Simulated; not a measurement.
The calculation used DFT PBE, scalar-relativistic, plane waves, PAW. All cells share a 420 eV cutoff and Γ-centred k meshes spaced at most about 0.3 Å⁻¹ (about 0.25 or finer for metals, 2π included). Spin is collinear in cells that carry moments; the others ran without spin or lost their moments.

Each guess is relaxed in cell and atoms at zero pressure, on a coarse mesh first where it starts far from rest and then on a converged one. The steps can't lower the symmetry of the start, but it can rise. Energies are static (0 K, no zero-point motion).

Two unrelaxed guesses for Sc3Te:

A.

```cif
data_structure
_symmetry_space_group_name_H-M 'P-6m2'
_symmetry_Int_Tables_number 187
_cell_length_a 4.0370
_cell_length_b 4.0370
_cell_length_c 6.8096
_cell_angle_alpha 90.000
_cell_angle_beta 90.000
_cell_angle_gamma 120.000
_cell_volume 96.11
loop_
_atom_site_label
_atom_site_type_symbol
_atom_site_symmetry_multiplicity
_atom_site_Wyckoff_symbol
_atom_site_fract_x
_atom_site_fract_y
_atom_site_fract_z
_atom_site_occupancy
Sc1 Sc 2 i 0.66667 0.33333 0.16889 1
Sc2 Sc 1 c 0.33333 0.66667 0.00000 1
Te1 Te 1 f 0.66667 0.33333 0.50000 1
```

B.

```cif
data_structure
_symmetry_space_group_name_H-M 'Fm-3m'
_symmetry_Int_Tables_number 225
_cell_length_a 6.9946
_cell_length_b 6.9946
_cell_length_c 6.9946
_cell_angle_alpha 90.000
_cell_angle_beta 90.000
_cell_angle_gamma 90.000
_cell_volume 342.21
loop_
_atom_site_label
_atom_site_type_symbol
_atom_site_symmetry_multiplicity
_atom_site_Wyckoff_symbol
_atom_site_fract_x
_atom_site_fract_y
_atom_site_fract_z
_atom_site_occupancy
Sc1 Sc 8 c 0.25000 0.75000 0.75000 1
Sc2 Sc 4 b 0.50000 0.00000 0.00000 1
Te1 Te 4 a 0.00000 0.00000 0.00000 1
```

**Question.** Do they relax into the same structure? If not, which is lower?

**Answer.** No. B ends lower, by 191 meV/atom. A: P-6m2 at 24.0 Å³/atom → P-6m2 at 27.4 Å³/atom; B: Fm-3m at 21.4 Å³/atom → Fm-3m (BiF3 (D0_3) type) at 22.8 Å³/atom. Counting Sc atoms around Te (those within 1.25 times the shortest such distance or 1.15 times the sum of covalent radii, 1.27 where that leaves under three; a plus sign parts nearer from farther groups), the end of A has Te 2 and the end of B has Te 8+6. End of A. Conventional cell: a = 3.443 Å, c = 10.665 Å. Sc on a site of symmetry 3m is surrounded by 1 Te at 2.86 Å, 3 Sc at 3.18 Å and 6 Sc at 3.44 Å; around Sc on a site of symmetry -6m2 lie 6 Sc at 3.18 Å and 6 Sc at 3.44 Å; around Te lie 2 Sc at 2.86 Å and 6 Te at 3.44 Å. End of B. Conventional cell: a = 7.143 Å. Sc on a site of symmetry -43m is surrounded by 4 Sc at 3.09 Å, 4 Te at 3.09 Å and 6 Sc at 3.57 Å; Sc on a site of symmetry m-3m has 8 Sc at 3.09 Å and 6 Te at 3.57 Å; Te is surrounded by 8 Sc at 3.09 Å and 6 Sc at 3.57 Å.

Cells without such a test can be saddle points. Shaken at random and relaxed again, the end of A falls into a cell with space group R3m (No. 160), 0.41 eV/atom lower, so it is a saddle point or a shallow minimum. Neither end is the lowest form computed: that has the TiAl3 (D0_22) type, space group I4/mmm (No. 139) and lies 261 meV/atom below the better end. These runs have no spin–orbit coupling, which can matter for Te. The magnetic state reached may not be the lowest. Some structure types and database cells were kept out of the candidates from the start, so a known form may be missing.
